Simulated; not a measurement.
This run works on a generated trial structure, not on a known crystal.

Input and command of a plane-wave DFT calculation:

```yaml
crystal:
  lattice:
    - [4.17131667, 0.0, 0.0]
    - [0.0, 4.17131667, 0.0]
    - [0.0, 0.0, 7.00124193]
  atoms:
    - { symbol: Tb, position: [0.0, 0.0, 0.77926263] }
    - { symbol: Tb, position: [0.0, 0.0, 0.22073737] }
    - { symbol: Sb, position: [0.5, 0.5, 0.0] }
    - { symbol: Sb, position: [0.0, 0.0, 0.5] }
basis:
  ecutwfc: 690
kpoints:
  mp_grid: { grid: [5, 5, 3] }
hamiltonian:
  xc: pbe
  pseudopotentials:
    kind: paw
    paw: { Tb: "pseudopotentials/pbe/nc/lanthanide_3plus/Tb.nc.paw" }
scf:
  occupations: { method: gaussian, width: 0.2 }
  lower_state_search: "off"
output:
  forces: true
  stress: true
  eigenvalues: true
relax:
  adjacent_minimum: "off"
  f_tol: 0.08
  max_steps: 16
  cell: { stress_tol: 0.8 }
```

```bash
dft run input.yaml --threads 1 --pin off --max-ram 2816MiB --backend cpu --events-out ev --progress --plain --runs-dir out
```

Processor: Arm Neoverse V2, 1 thread, on a host shared with other jobs.

Problem. Estimate time, memory and problem size.

Solution. About 64 s, peak memory 0.46 GiB. It solves 32 bands at 12 k points (after reduction by symmetry) with about 5539 plane waves (on the last cell), in 72 SCF iterations over 11 ionic steps.

With its 4f electrons in the core of a norm-conserving potential, the lanthanide is trivalent by construction, without f bands, f moments or other valences.
